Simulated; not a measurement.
**AlGaN2: the band gap up the ladder of functionals**

One table from this session's results is given with a row withheld; the runs are named, their logs left out.

The runs shown are made with an electronic-structure code. PAW datasets, plane waves. No spin polarisation and no zero-point or thermal motion; the cell was built from a prototype and may be hypothetical.

## The structure to begin with

The cell was relaxed beforehand with r2SCAN.

Space group P-4m2 (No. 115), tetragonal; conventional cell a = 3.138 Å, c = 8.851 Å, 10.89 Å³ an atom. Al has 4 N at 1.89–1.90 Å; N has 4 Al at 1.90 Å; N has 2 Al at 1.89 Å and 2 Ga at 1.95 Å; Ga has 4 N at 1.94–1.95 Å; N has 4 Ga at 1.94 Å.

Structure file:

```cif
data_structure
_symmetry_space_group_name_H-M 'P-4m2'
_symmetry_Int_Tables_number 115
_cell_length_a 3.1379
_cell_length_b 3.1379
_cell_length_c 8.8507
_cell_angle_alpha 90.000
_cell_angle_beta 90.000
_cell_angle_gamma 90.000
_cell_volume 87.15
loop_
_atom_site_label
_atom_site_type_symbol
_atom_site_symmetry_multiplicity
_atom_site_Wyckoff_symbol
_atom_site_fract_x
_atom_site_fract_y
_atom_site_fract_z
_atom_site_occupancy
Al1 Al 2 g 0.50000 0.00000 0.87890 1
N1 N 1 b 0.50000 0.50000 0.00000 1
N2 N 2 e 0.00000 0.00000 0.24084 1
Ga1 Ga 2 g 0.50000 0.00000 0.37099 1
N3 N 1 c 0.50000 0.50000 0.50000 1
```

Set-up of the first run:

File input.yaml:

```yaml
crystal:
  lattice:
    - [3.137897383, 0.0, 0.0]
    - [0.0, 3.137897383, 0.0]
    - [0.0, 0.0, 8.8506905596]
  atoms:
    - { symbol: Al, position: [0.5, 0.0, 0.8788963704] }
    - { symbol: "N", position: [0.5, 0.5, 0.0] }
    - { symbol: Al, position: [0.0, 0.5, 0.1211036296] }
    - { symbol: "N", position: [0.0, 0.0, 0.240840075] }
    - { symbol: Ga, position: [0.5, 0.0, 0.3709907383] }
    - { symbol: "N", position: [0.5, 0.5, 0.5] }
    - { symbol: Ga, position: [0.0, 0.5, 0.6290092617] }
    - { symbol: "N", position: [0.0, 0.0, 0.759159925] }
kpoints:
  mp_grid: { grid: [8, 8, 4] }
  band_path:
    path:
      - [[0.0, 0.0, 0.0], [9.762896774687e-52, 0.5, -2.195913566721e-68], [0.5, 0.5, 3.369167358351e-34], [0.0, 0.0, 0.0], [-6.775342701975e-54, 3.938621019837e-85, 0.5], [3.39629437996e-51, 0.5, 0.5], [0.5, 0.5, 0.5], [-6.775342701975e-54, 3.938621019837e-85, 0.5]]
      - [[9.762896774687e-52, 0.5, -2.195913566721e-68], [3.39629437996e-51, 0.5, 0.5]]
      - [[0.5, 0.5, 3.369167358351e-34], [0.5, 0.5, 0.5]]
    npoints: 10
hamiltonian:
  xc: pbe
scf:
  occupations: { method: fermi_dirac, width: 0.02 }
  n_extra_bands: 6
output:
  forces: true
  stress: true
  eigenvalues: true
```

Run with:

```console
dft run input.yaml --threads 2 --pin off --max-ram 20275MiB --backend cpu --events-out ev --progress --plain --runs-dir out
```

Steps of the session up to this table: Band structure with PBE; r2SCAN; HSE06 at the same geometry; PBE+SOC; PBE0 at the same geometry.

One of the session's tables, all rows but one given; the rest of the session is left out.

```
  level  gap (eV)
    PBE      2.76
 r2SCAN      3.26
  HSE06      4.06
PBE+SOC      2.75
   PBE0         ?
```

Estimate the missing values for PBE0.

**Answer.** gap (eV): 4.77. In the column «gap (eV)» it is the highest.

Meshes: PBE 8×8×4, r2SCAN 8×8×4, HSE06 6×6×2, PBE+SOC 8×8×4, PBE0 6×6×2

In words: The gap runs from 2.75 eV (PBE+SOC) to 4.77 eV (PBE0). Against HSE06, PBE is short by 1.30 eV, at 68 % of it, and r2SCAN 80 %. PBE0 lies 0.71 eV above HSE06, which differs from it by screening the long-range exchange.

To keep in mind: Warnings in the runs' records: stress exchange threshold loose, stress scf threshold loose.

Time and hardware: 5 timed runs behind this (inputs of 8 atoms) took 5.4 to 28 s of wall time each (median 11 s), on 2 threads of AMD EPYC 7R13 (Zen 3), plus one NVIDIA H100 GPU for 3 of the runs. Among them: PBE band structure, 7.5 s on 2 threads; r2SCAN single point, 11 s on 2 threads; PBE0 single point, 24 s on one NVIDIA H100 GPU, with 2 threads; HSE06 single point, 28 s on one NVIDIA H100 GPU, with 2 threads. The times give a sense of scale, and aren't a controlled comparison. The hosts were shared with other jobs. The program was a development build.
